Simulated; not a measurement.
The calculation used an electronic-structure code, DFT PBE, scalar-relativistic, plane waves, PAW. Settings of the last relaxation (3-atom cell): 420 eV, 12×12×1 k points, Gaussian smearing of 0.02 eV, collinear spin.

Energies over the elements count from the elements' standard structures at the same level (O₂ as a molecule), with no fitted energy shifts.

**Question.** Give a relaxed trial structure of a two-dimensional semiconductor with formula MnO2, with a gap near 1.1 eV, a formation energy near −1.64 eV/atom, about 2.4 Å² per atom and a net moment near 1.0 μB per atom, in a cell of 3 atoms.

**Answer.** MnO2, layer group p-3m1 (No. 72). Only a and b repeat, and vacuum parts the sheet from its images along c. Mn at height 0.96 Å has 6 O at 1.92 Å; O at height 0.00 Å has 3 Mn at 1.92 Å.

```
CELL_PARAMETERS angstrom
2.87687 0.00000 0.00000
-1.43843 2.49144 0.00000
0.00000 0.00000 28.07544
ATOMIC_POSITIONS crystal
Mn 0.00000 0.00000 0.30276
O 0.66667 0.33333 0.26874
O 0.33333 0.66667 0.33678
```

- Area per atom: 2.39 Å²
- Thickness between the outermost nuclei: 1.91 Å
- Energy over the elements: −1.637 eV/atom
- Gap on the 12×12×1 mesh of the 3-atom cell: 1.11 eV
- Net moment per atom: 1.00 μB
- Moment by site: Mn 2.5 μB

The structure comes from a generated guess, relaxed at this level; another structure or a mixture of phases may lie lower. The answer needn't be unique; the calculation gave this one.

Kohn–Sham gaps at this level usually fall short of measured ones. No Hubbard U is applied to the 3d shell of Mn. Another magnetic order may lie lower. Symmetry constrained the relaxation, so the result can be a saddle point. Site moments count only spheres around the atoms; the net moment includes the space between them.

Wall-clock times with 3 atoms in the input, where recorded: PBE single point, 10 s; PBE cell relaxation (2 runs), 39 to 48 s each. They ran on one thread of Arm Neoverse V1. Launch command: `dft run input.yaml --threads 1 --pin off --max-ram 2048MiB --backend cpu --events-out ev --progress --plain --runs-dir out`. This isn't a like-for-like benchmark. The hosts were shared, and the program was a development build.
